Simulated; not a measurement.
A relaxation of cell and atoms of MoS2 in the borrowed ZrS2 type (No. 164) with the program, at the level PBEsol. The start is a rough guess from atomic radii.

```yaml
crystal:
  lattice:
    - [3.42457304, 0.0, 0.0]
    - [-1.71228652, 2.96576725, 0.0]
    - [0.0, 0.0, 5.60443389]
  atoms:
    - { symbol: Mo, position: [0.0, 0.0, 0.0] }
    - { symbol: S, position: [0.66666667, 0.33333333, 0.76209003] }
    - { symbol: S, position: [0.33333333, 0.66666667, 0.23790997] }
kpoints:
  mp_grid: { grid: [9, 9, 4] }
hamiltonian:
  xc: pbesol
scf:
  occupations: { method: fermi_dirac, width: 0.03 }
relax:
  f_tol: 0.01
  cell: {}
  max_steps: 120
output:
  write_density: true
  write_potential: true
  elf: true
  volumetric_format: npy
```

The trajectory has 8 recorded frames, each with fractional positions and then forces in eV/Å along x, y and z. The last, and any step after a large change of cell, is solved on a basis re-selected at its cell; pressure is positive in compression.

Step 1: energy 0.0 meV/atom from step 1, largest force component 1.532 eV/Å, pressure +0.58 GPa; a = 3.425 Å, b = 3.425 Å, c = 5.604 Å, α = 90.00°, β = 90.00°, γ = 120.00°
```
Mo 0.0000 0.0000 0.0000     0.000   0.000   0.000
S  0.6667 0.3333 0.7621     0.000   0.000  -1.532
S  0.3333 0.6667 0.2379     0.000   0.000   1.532
```

Step 2: energy -155.1 meV/atom from step 1, largest force component 0.236 eV/Å, pressure -4.91 GPa; a = 3.260 Å, b = 3.260 Å, c = 5.696 Å, α = 90.00°, β = 90.00°, γ = 120.00°
```
Mo 0.0000 0.0000 0.0000     0.000   0.000   0.000
S  0.6667 0.3333 0.7301     0.000   0.000   0.236
S  0.3333 0.6667 0.2699     0.000   0.000  -0.236
```

Step 3: energy -171.3 meV/atom from step 1, largest force component 0.198 eV/Å, pressure +1.23 GPa; a = 3.132 Å, b = 3.132 Å, c = 5.811 Å, α = 90.00°, β = 90.00°, γ = 120.00°
```
Mo 0.0000 0.0000 0.0000     0.000   0.000   0.000
S  0.6667 0.3333 0.7260     0.000   0.000   0.198
S  0.3333 0.6667 0.2740     0.000   0.000  -0.198
```

Step 4: energy -176.0 meV/atom from step 1, largest force component 0.041 eV/Å, pressure +0.57 GPa; a = 3.163 Å, b = 3.163 Å, c = 5.863 Å, α = 90.00°, β = 90.00°, γ = 120.00°
```
Mo 0.0000 0.0000 0.0000     0.000   0.000   0.000
S  0.6667 0.3333 0.7328     0.000   0.000  -0.041
S  0.3333 0.6667 0.2672     0.000   0.000   0.041
```

Step 5: energy -176.8 meV/atom from step 1, largest force component 0.003 eV/Å, pressure +0.09 GPa; a = 3.160 Å, b = 3.160 Å, c = 5.931 Å, α = 90.00°, β = 90.00°, γ = 120.00°
```
Mo 0.0000 0.0000 0.0000     0.000   0.000   0.000
S  0.6667 0.3333 0.7351     0.000   0.000  -0.003
S  0.3333 0.6667 0.2649     0.000   0.000   0.003
```

Step 6: energy -177.2 meV/atom from step 1, largest force component 0.012 eV/Å, pressure +0.10 GPa; a = 3.153 Å, b = 3.153 Å, c = 6.022 Å, α = 90.00°, β = 90.00°, γ = 120.00°
```
Mo 0.0000 0.0000 0.0000     0.000   0.000   0.000
S  0.6667 0.3333 0.7382     0.000   0.000  -0.012
S  0.3333 0.6667 0.2618     0.000   0.000   0.012
```

Step 7: energy -177.2 meV/atom from step 1, largest force component 0.001 eV/Å, pressure 0.00 GPa; a = 3.150 Å, b = 3.150 Å, c = 6.054 Å, α = 90.00°, β = 90.00°, γ = 120.00°
```
Mo 0.0000 0.0000 0.0000     0.000   0.000   0.000
S  0.6667 0.3333 0.7392     0.000   0.000   0.001
S  0.3333 0.6667 0.2608     0.000   0.000  -0.001
```

Step 8: energy -177.2 meV/atom from step 1, largest force component 0.001 eV/Å, pressure +0.02 GPa; a = 3.150 Å, b = 3.150 Å, c = 6.054 Å, α = 90.00°, β = 90.00°, γ = 120.00°
```
Mo 0.0000 0.0000 0.0000     0.000   0.000   0.000
S  0.6667 0.3333 0.7392     0.000   0.000   0.001
S  0.3333 0.6667 0.2608     0.000   0.000  -0.001
```

In 7 steps the volume changed by -8.6 %; between the first SCF and the last, each on a basis chosen for its cell, the energy fell by 177 meV an atom. At the end: space group P-3m1 (No. 164), trigonal; a = 3.150 Å, c = 6.054 Å in the conventional setting, 17.34 Å³ an atom. Mo has 6 S at 2.41 Å; S has 3 Mo at 2.41 Å.

Run as `dft run input.yaml --threads 2 --pin off --max-ram 29491MiB --backend cpu --events-out ev --progress --plain --runs-dir out`. Wall time 9 s on 2 threads of AMD EPYC 7R13 Processor (Zen 3), on a shared host, load about 1.5 per core; peak host memory 0.4 GiB.

These are computed values for a spin-unpolarised cell that may be hypothetical; none is a measurement.

Where bands overlap the cell is a metal at that level, and these k meshes limit energies, forces and stress.
